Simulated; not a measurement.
The calculation used an electronic-structure code, DFT PBE, scalar-relativistic, plane waves, PAW. Cutoff 420 eV, Γ-centred meshes of about 0.25 Å⁻¹ or finer for metals and 0.3 Å⁻¹ for insulators (2π included), Gaussian smearing. No spin polarisation.

This relaxed TaC6N cell comes from a structure search over trial cells.

```yaml
crystal:
  lattice:
    - [2.59226, 0.00000, 0.00000]
    - [-1.29613, 2.24497, 0.00000]
    - [0.00000, 0.00000, 33.54063]
  atoms:
    - { symbol: Ta, position: [0.66667, 0.33333, 0.95859] }
    - { symbol: Ta, position: [0.33333, 0.66667, 0.04141] }
    - { symbol: C, position: [0.00000, 0.00000, 0.56267] }
    - { symbol: C, position: [0.66667, 0.33333, 0.56268] }
    - { symbol: C, position: [0.66667, 0.33333, 0.68816] }
    - { symbol: C, position: [0.33333, 0.66667, 0.68816] }
    - { symbol: C, position: [0.00000, 0.00000, 0.43733] }
    - { symbol: C, position: [0.33333, 0.66667, 0.43732] }
    - { symbol: C, position: [0.33333, 0.66667, 0.31184] }
    - { symbol: C, position: [0.66667, 0.33333, 0.31184] }
    - { symbol: C, position: [0.00000, 0.00000, 0.18332] }
    - { symbol: C, position: [0.33333, 0.66667, 0.18334] }
    - { symbol: C, position: [0.00000, 0.00000, 0.81668] }
    - { symbol: C, position: [0.66667, 0.33333, 0.81666] }
    - { symbol: N, position: [0.00000, 0.00000, 0.92067] }
    - { symbol: N, position: [0.00000, 0.00000, 0.07933] }
```

Wave vectors count in units of this cell's reciprocal vectors.

**Question.** Is this structure dynamically stable?

**Answer.** It is unstable on this q mesh. The phonons at Γ go imaginary, to 26i cm⁻¹ at q = (0.00, 0.00, 0.00). (Phonon run: 12×12×1 k mesh, Gaussian smearing of 0.10 eV.) A kick in a repeat of the cell lowered it by 6 meV/atom on a coarse mesh, into P1, which no converged run confirmed. Ta has 3 N at 1.96 Å and 6 Ta at 2.59 Å; around C on its first site lie 3 C at 1.50 Å; C on its second site has 3 C at 1.50 Å; N is surrounded by 3 Ta at 1.96 Å; 4 more sites not described.

No dispersion correction is applied, so the spacing and binding between layers, chains or molecules are poorly described. Spin–orbit coupling, which can matter for Ta, is left out. Phonons of metals hang on the k mesh and the smearing.

Wall times, where recorded: PBE cell relaxation (16 atoms), 30 s on one thread; PBE phonon run, 3.9 min on 3 threads. They ran on Intel Xeon Platinum 8488C (Sapphire Rapids). Launch command of the longer: `dft run input.yaml --threads 3 --pin off --max-ram 7680MiB --backend cpu --events-out ev --progress --plain --runs-dir out`. Each time covers all that its run computed. The hosts were shared, and the program was a development build.
